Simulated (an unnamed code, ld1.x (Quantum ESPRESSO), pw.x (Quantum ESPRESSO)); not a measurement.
**Equation-of-state test of one TM potential (aluminium)**

| Property | Result |
| --- | --- |
| Element | aluminium |
| Generator | ld1.x (Quantum ESPRESSO) 7.5 |
| Type | norm-conserving Troullier–Martins (Kleinman–Bylander form) |
| Functional | PBE |
| Relativity | scalar-relativistic |
| Frozen core | [Ne] |
| Valence charge | 3 |
| Reference configuration | 3s2 3p1 |
| Partial waves | 3p (bound): rc 2.30 bohr; 3d channel at 0.35 Ry: rc 1.85 bohr; 3s (bound): rc 2.35 bohr |
| Local potential | the s channel |
| Core correction | Bessel-smoothed model core inside 1.95 bohr |

Atomic tests: cutoffs needed: 8 Ry and 21 Ry (the cutoffs (Ry, on a coarse ladder) from which the occupation-weighted sum of valence levels, in a spherical-Bessel basis at the reference potential, stays within 10 and 1 mRy of its value at 400 Ry); ghost test: no extra level below or beside the all-electron valence levels (p, d, s, f tested) (spherical-Bessel basis up to 400 Ry, 20 bohr box); largest excitation error: +36 meV (all-electron minus pseudo) for 3s1 3p0, out of 7 test configurations.

Crystal test: diamond Al in pw.x 7.5, no spin, 8³ k-points, Fermi–Dirac smearing 0.01 Ry, cutoffs 50/200 Ry. The reference is all-electron LAPW (unnamed code) with the same functional, mesh and smearing; V0 and B0 come from Birch–Murnaghan fits to the pressures at five volumes. Errors are pseudo minus all-electron; Δ is the rms difference of the E(V) curves that follow from these fits, minima aligned, over ±6 % about the mean V0. Mesh and smearing are coarse, so the numbers serve the comparison and aren't converged zero-temperature values; the lattice is a test structure that the element need not adopt.

| V (Å³/atom) | P all-electron (GPa) | P pseudo (GPa) |
| --- | --- | --- |
| 26.322 | 2.08 | 1.76 |
| 27.014 | 0.96 | 0.66 |
| 27.707 | -0.02 | -0.30 |
| 28.400 | -0.88 | -1.14 |
| 29.092 | -1.64 | -1.89 |

All-electron: a0 = 6.051 Å (V0 = 27.69 Å³/atom), B0 = 36.9 GPa.

Pseudopotential: mean pressure error (GPa): -0.28; a0 (Å): 6.035; a0 error (%): -0.25; B0 error (%): +1.1; Δ (meV/atom): 1.7.

**Question.** At the middle volume, how do free energy and pressure move when the wave cutoff is lowered (ecutrho kept at four times it)?

**Answer.**

| cutoff (Ry) | shift of F (meV/atom) | shift of P (GPa) |
| --- | --- | --- |
| 22 | +11.5 | -0.19 |
| 30 | +2.0 | -0.01 |
| 40 | +0.6 | -0.02 |

The run at the middle volume (29 k-points, 6 iterations) took about 8.2 s on one core of a shared host (Neoverse-V1, 32 threads, 247 GiB, load 14).
